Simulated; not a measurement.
The calculation used an electronic-structure code, DFT PBE, scalar-relativistic, plane waves, PAW. All cells share a 420 eV cutoff and Γ-centred k meshes spaced at most about 0.3 Å⁻¹ (about 0.25 or finer for metals, 2π included). No spin polarisation.

Temperature and zero-point effects are left out.

Two relaxed structures of BeS4:

A. Space group Cmmm (No. 65), orthorhombic, a = 7.831 Å, b = 10.491 Å, c = 3.403 Å. Be is surrounded by 4 S at 2.05 Å; around S on a site of symmetry 2mm lie 2 Be at 2.05 Å and 1 S at 2.27 Å; S on a site of symmetry m2m has 1 S at 1.93 Å.

B. Space group P4/mmm (No. 123), tetragonal, a = 5.040 Å, c = 3.368 Å. Around Be lie 8 S at 2.43 Å; around S lie 2 Be at 2.43 Å and 4 S at 2.48–2.56 Å.

Question: Which would you expect to be lower, and how large is the difference?

Answer: A is lower, by 92 meV/atom. A has space group Cmmm (No. 65), 28.0 Å³/atom and no gap on its mesh; B has space group P4/mmm (No. 123), 17.1 Å³/atom and no gap. Counting S atoms around Be (those within 1.25 times the shortest such distance or 1.15 times the sum of covalent radii, 1.27 where that leaves under three; the shortest distance is added where it exceeds 1.18 times the sum of covalent radii), A has Be 4 and B has Be 8 from 2.4 Å. A holds S–S pairs (shortest 1.93 Å); in B the shortest S–S distance is 2.48 Å, near bonding range too. Even the lower one lies +0.19 eV/atom against the reference forms of the elements (uncorrected), so neither is stable at this level. Both come from invented guesses.

Weakly bound directions are ill-defined at this level, which has no dispersion term (Cmmm), and this can change margins and order among such cells. Cells relaxed within their symmetry can be saddle points.
